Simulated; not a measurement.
An input:

```yaml
crystal:
  lattice:
    - [-1.8359760772, 1.5105744912, 1.3472208372]
    - [1.5105744912, -1.8359760772, 1.3472208372]
    - [3.487910734, 3.487910734, -1.9431944379]
  atoms:
    - { symbol: Ag, position: [0.9585787652, 0.0414212348, 1.0] }
    - { symbol: Ag, position: [0.7914212348, 0.2085787652, 0.5] }
hamiltonian:
  xc: pbesol
  pseudopotentials:
    kind: paw
    paw:
      Ag: "pseudopotentials/Ag.paw"
basis:
  ecutwfc: 420
  fft_grid_basis: typed
kpoints:
  mp_grid: { grid: [16, 16, 8], shift: [0, 0, 0] }
magnetization:
  spin_polarized: false
scf:
  occupations: { method: fermi_dirac, width: 0.1 }
  lower_state_search: "off"
output:
  stress: true
```

Terminal output

```
Warning: the record states the generating functional pbe (its physics header spells it `PBE`), which answers neither for hamiltonian.xc's functional nor for the pbesol family's — results may be inconsistent (PPs are generated against a specific XC)
Engine: dft, x86_64-unknown-linux-gnu
Pseudopotentials: kind: paw
Pseudopotential: Ag, paw, valence charge 19, recommended cutoff 420 eV (normal) 
Functional definition: PBEsol
  exchange = pbesol_x
  correlation = pbesol_c
Crystal: 2 atoms, lattice volume = 29.335 Å³
Basis set: ecut = 420 eV, 573 PW (Γ)
Bands: 23, of which v1, the nominal top of the filled ones, is band 19 counted from 1 (18 counted from 0)
Symmetry: 4 space group operations
Space group: C2/c (ITA 15), of the structure as read, at distance tolerance 3.1e-5 Å
k-points: 554 of 2048
Non-local potential: Ag, projectors of the file, l = 0: 3, l = 1: 2, l = 2: 2, l = 3: 1
PAW form: soft (Blöchl's): semilocal exchange-correlation on the pseudo side does not see the compensation charge
PAW frozen core: Ag, regenerated for the run's functional, and the local potential with it (the file was generated under x = pbe(κ = 0.804, μ = 0.2195149727645171), c = pbe(β = 0.06672455060314922))
PAW one-centre angular grid: Ag, 590 points (default); XC on 64 Gauss nodes
Initial density: superposition of atomic densities (neutral atoms: chi_scale 0, normalization atom), corrected by the library's trained network
Initial wavefunctions: pseudopotential atomic-orbital guess
Functional: x = pbesol(κ = 0.804, μ = 0.12345679012345678), c = pbesol(β = 0.046)
SCF iter   1: F=—  HF=-15044.254413 eV  |F-HF|=—  |Δ(HF+E_count)|=         —  Δρ=1.10e-2  dr2=3.10e-2  ethr=1.77e-3  ⟨swp⟩=4.3  Hψ=46394  notcnv=0
SCF iter   2: F=—  HF=-15044.245959 eV  |F-HF|=—  |Δ(HF+E_count)|=   8.45e-3  Δρ=3.18e-3  dr2=2.49e-3  ethr=8.15e-5  ⟨swp⟩=2.2  Hψ=23576  notcnv=0
SCF iter   3: F=—  HF=-15044.245270 eV  |F-HF|=—  |Δ(HF+E_count)|=   6.89e-4  Δρ=1.15e-3  dr2=1.73e-4  ethr=6.54e-6  ⟨swp⟩=2.1  Hψ=16950  notcnv=0
SCF iter   4: F=—  HF=-15044.245264 eV  |F-HF|=—  |Δ(HF+E_count)|=   6.26e-6  Δρ=1.47e-4  dr2=3.03e-6  ethr=4.56e-7  ⟨swp⟩=2.7  Hψ=24263  notcnv=0
SCF iter   5: F=—  HF=-15044.245265 eV  |F-HF|=—  |Δ(HF+E_count)|=   1.69e-6  Δρ=3.09e-5  dr2=2.74e-7  ethr=7.98e-9  ⟨swp⟩=2.9  Hψ=26012  notcnv=0
SCF iter   6: F=-15044.245265 eV  HF=-15044.245265 eV  |F-HF|=1.15e-9  |Δ(HF+E_count)|=   3.34e-8  Δρ=5.04e-6  dr2=6.69e-9  ethr=2.63e-10  ⟨swp⟩=4.0  Hψ=40815  notcnv=0
SCF 1 converged in 6 iterations: F = -15044.245265 eV  dr2 = 6.69e-9
SCF converged after 6 iterations
Free energy (F): -15044.245265 eV
Harris-Foulkes:  -15044.245265 eV  (|F-HF|=1.15e-9)
Internal energy: -15044.223218 eV  (E = F + TS)
E sigma→0 (E₀):  -15044.234242 eV
Entropy (-TS):   -0.022047 eV (-11.023 meV/atom)
Fermi energy:    20.880935 eV
--- Per-component energies (eV) ---
  E_band       = -350.588411
  E_kinetic    = 1060.007485
  E_local      = -3913.195482  (includes V_loc(G=0)·N_el)
  E_nonlocal   = 164.010766
  E_hartree    = 1816.260960
  E_xc         = -370.382490
  E_vxc        = -472.800653  (∫ρ·V_xc dr)
  E_paw        = -7668.407226  (= ΣΔE_a)
  E_vpaw       = -821.132891  (= ΣTr[D̂ρ^β])
  E_aug_tail   = 0.000556  (compensation charges beyond the density's cutoff)
  E_ewald      = -6133.163265
  E_core_change = 0.645478  (= ΣΔE_core)
  E_smearing   = -0.022047  (= −TS)
  E_closure    = -0.000000  (closes the sum)
  Σ components = -15044.245265   (vs F -15044.245265, Δ=0.00e0)
--- Stress (GPa, compression-positive) ---
       21.699005      -1.279425      -0.212530
       -1.279425      21.699005      -0.212530
       -0.212530      -0.212530      22.810606
  P = ⅓ Tr σ = 22.0695 GPa (220.695 kbar)
```

Timing: the PBEsol equation of state behind this (2 atoms in its input) took 5.5 s of wall time on 2 threads (processor not recorded). The program was a development build.
